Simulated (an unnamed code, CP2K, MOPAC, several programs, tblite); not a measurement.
Energy against volume for Ga3Bi2As, ordered on the zincblende lattice (Imm2) with 6 atoms a cell, at fixed shape and fractional coordinates, computed by several methods (PBE and r2SCAN, where shown, with plane waves in the unnamed code); the cell shown is that of r2SCAN. With free coordinates or axes held, a curve is too stiff, and on another method's shape its minimum isn't the method's own volume. It is orthorhombic, Imm2 (No. 44); a = 4.333 Å, b = 12.985 Å, c = 6.111 Å in the conventional setting, 28.65 Å³ an atom. As has 4 Ga at 2.46–2.54 Å; Ga has 2 As at 2.54 Å and 2 Bi at 2.74 Å; Bi has 4 Ga at 2.72–2.75 Å; Ga has 1 As at 2.46 Å and 3 Bi at 2.72–2.75 Å. (Calculated; spin-unpolarised; the phase may be known or hypothetical.) Energies count from each curve's lowest point; fits are third-order Birch-Murnaghan.

```
As Ga Bi
1.0
    -2.16646    6.49263    3.05534
     2.16646   -6.49263    3.05534
     2.16646    6.49263   -3.05534
As Ga Bi
1 3 2
Direct
  0.00237 0.00237 0.00000
  0.22072 0.72072 0.50000
  0.61166 0.76502 0.84664
  0.91839 0.76502 0.15336
  0.33277 0.99843 0.33434
  0.66410 0.99843 0.66566
```

PBE/DZVP (CP2K), on the shape of the cell shown:

| V (Å³/atom) | E (meV/atom) |
| --- | --- |
| 25.213 | 151.96 |
| 26.932 | 54.22 |
| 28.651 | 13.14 |
| 30.370 | 0.00 |
| 32.089 | 11.28 |

The points scatter about a smooth fit, so no fit is quoted.

GFN1-xTB (tblite), on the shape of the cell shown, as a cluster of 48 atoms at the zone centre:

| V (Å³/atom) | E (meV/atom) |
| --- | --- |
| 25.213 | 393.09 |
| 26.932 | 207.97 |
| 28.651 | 93.58 |
| 30.370 | 28.92 |
| 32.089 | 0.00 |

The lowest point is an end point, so the minimum isn't bracketed.

**Question.** r2SCAN, on the shape of its own relaxed cell, gives
```csv
V (Å³/atom),E (meV/atom)
26.932,18.03
27.792,4.22
28.651,0.00
29.511,3.84
30.370,14.46
```
What equilibrium volume and bulk modulus follow?

**Answer.** V₀ = 28.65 Å³ an atom and B₀ = 50 GPa.

PBE/SZV (CP2K), on the shape of the cell shown:
```tsv
V (Å³/atom)	E (meV/atom)
25.213	193.77
26.932	76.25
28.651	21.56
30.370	0.00
32.089	6.95
```
The points scatter about a smooth fit, so no fit is quoted.

**Question.** PM7 (MOPAC), on the shape of the cell shown, as a cluster of 48 atoms at the zone centre, gives
```
V (Å³/atom)  E (meV/atom)
     25.213        305.06
     26.932        117.73
     28.651         24.69
     30.370          0.00
     32.089         25.50
```
What equilibrium volume and bulk modulus follow?

**Answer.** V₀ = 30.27 Å³ an atom and B₀ = 83 GPa.

Wall time of the runs: r2SCAN single point in the unnamed code (5 runs, 6 atoms), 67 to 84 s each on 2 threads. They ran on Arm Neoverse N1. Each time covers all that its run computed. The hosts were shared, and the unnamed code was a development build.
